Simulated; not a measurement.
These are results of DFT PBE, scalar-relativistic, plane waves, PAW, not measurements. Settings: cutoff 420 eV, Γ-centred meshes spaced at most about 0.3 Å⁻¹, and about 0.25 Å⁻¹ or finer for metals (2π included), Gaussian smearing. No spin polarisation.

These are static total energies at zero pressure.

Compare these two cells of GaSb₅, each relaxed at this level.

A.

Space group P-6m2 (No. 187). a = 3.375 Å, b = 3.375 Å, c = 15.993 Å, α = 90.00°, β = 90.00°, γ = 120.00°
```tsv
atom	site	symmetry	x	y	z
Ga	1a	-6m2	0.0000	0.0000	0.0000
Sb	2i	3m.	0.6667	0.3333	0.8472
Sb	2g	3m.	0.0000	0.0000	0.6715
Sb	1f	-6m2	0.6667	0.3333	0.5000
```

B.

Space group P6/mmm (No. 191). a = 6.177 Å, b = 6.177 Å, c = 5.593 Å, α = 90.00°, β = 90.00°, γ = 120.00°
```csv
atom,site,symmetry,x,y,z
Ga,1a,6/mmm,0.0000,0.0000,0.0000
Sb,3g,mmm,0.5000,0.0000,0.5000
Sb,2c,-6m2,0.3333,0.6667,0.0000
```

Question: Which is lower in energy, and by how much?

Answer: A is lower, by 111 meV/atom. A has Ga and Sb ordered on hcp sites, space group P-6m2 (No. 187), 26.3 Å³/atom and no gap on its mesh; B has the CaCu5 type, space group P6/mmm (No. 191), 30.8 Å³/atom and no gap. Counting Sb atoms around Ga (those within 1.25 times the shortest such distance or 1.15 times the sum of covalent radii, 1.27 where that leaves under three; a plus sign parts nearer from farther groups; the shortest distance is added where it exceeds 1.18 times the sum of covalent radii), A has Ga 6 from 3.1 Å and B has Ga 6+12 from 3.6 Å. The denser one is the lower, and pressure would at first widen the difference. Even the lower one lies +0.24 eV/atom against the reference forms of the elements (uncorrected), so neither is stable at this level. In A, Ga is surrounded by 6 Sb at 3.13 Å and 6 Ga at 3.38 Å; Sb on a site of symmetry 3m has 3 Ga at 3.13 Å and 9 Sb at 3.38–3.42 Å; Sb on a second site of symmetry 3m has 12 Sb at 3.36–3.42 Å; 1 more site not described. In B, Ga has 6 Sb at 3.57 Å and 12 Sb at 4.17 Å; Sb on a site of symmetry mmm is surrounded by 4 Sb at 3.09 Å and 4 Sb at 3.32 Å; around Sb on a site of symmetry -6m2 lie 6 Sb at 3.32 Å, 3 Sb at 3.57 Å and 3 Ga at 3.57 Å. Both come from invented guesses.

These runs have no spin–orbit coupling, which can matter for Sb. Cells relaxed within their symmetry can be saddle points.
